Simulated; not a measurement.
Method: DFT PBE, scalar-relativistic, plane waves, PAW. All cells share a 420 eV cutoff and Γ-centred k meshes spaced about 0.3 Å⁻¹ or finer (0.25 for metals, 2π included). Collinear spin in cells that started with moments and kept them past the coarse steps, no spin elsewhere.

These are static total energies at zero pressure. All come from trial cells, and lower structures may exist.

**Question.** Which of these relaxed structures of VPdCl4 is the lowest in energy?
A.

```
V Pd Cl
1.0
    -2.78350    2.78350    5.79641
     2.78350   -2.78350    5.79641
     2.78350    2.78350   -5.79641
V Pd Cl
1 1 4
Cartesian
  0.0000 0.0000 0.0000
  0.0000 0.0000 5.7964
  1.5106 1.5106 4.5310
  -1.5106 1.5106 7.0618
  1.2729 1.2729 -1.2654
  1.5106 -1.5106 7.0618
```

B.

```
V Pd Cl
1.0
     5.01649    0.00000    0.00000
     0.00000    5.01649    0.00000
     0.00000    0.00000    8.35535
V Pd Cl
1 1 4
Direct
  0.50000 0.50000 0.00000
  0.00000 0.00000 0.00000
  0.50000 0.50000 0.73498
  0.50000 0.50000 0.26502
  0.00000 0.50000 0.00000
  0.50000 0.00000 0.00000
```

C.

```
V Pd Cl
1.0
     5.13968    0.00000    0.00000
     0.00000    5.13968    0.00000
     0.00000    0.00000    4.77837
V Pd Cl
1 1 4
Direct
  0.00000 0.00000 0.00000
  0.50000 0.50000 0.00000
  0.50000 0.50000 0.50000
  0.00000 0.50000 0.00000
  0.50000 0.00000 0.00000
  0.00000 0.00000 0.50000
```

**Answer.** A. It has space group I-42m (No. 121); the next, C, with space group P4/mmm (No. 123), lies 158 meV/atom higher. Largest moments: A 1.2 μB, C 2.2 μB, B 1.5 μB. Counting Cl atoms around Pd and V (those within 1.25 times the shortest such distance or 1.15 times the sum of covalent radii), the lowest has V 4, Pd 4 and the next has V 6, Pd 6.

The k mesh leaves some 4 meV/atom of noise in the energy of each metallic cell. No dispersion correction is applied, so the spacing and binding between layers, chains or molecules are poorly described (I-42m, P4/mmm at 35.0 Å³/atom), and this can change margins and order among such cells. No Hubbard U is applied to the 3d shell of V. Another magnetic order may lie lower. Cells relaxed within their symmetry can be saddle points. Some candidate types were left out of the draw beforehand, so a known form may be missing.

Timing: 6 of the runs behind this (PBE cell relaxation; inputs of 6 atoms) took 59 s to 4.6 min of wall time each (median 2.5 min), on one thread of Arm Neoverse V1. Launch command: `dft run input.yaml --threads 1 --pin off --max-ram 2560MiB --backend cpu --events-out ev --progress --plain --runs-dir out`. The hosts were shared, and the program was a development build.
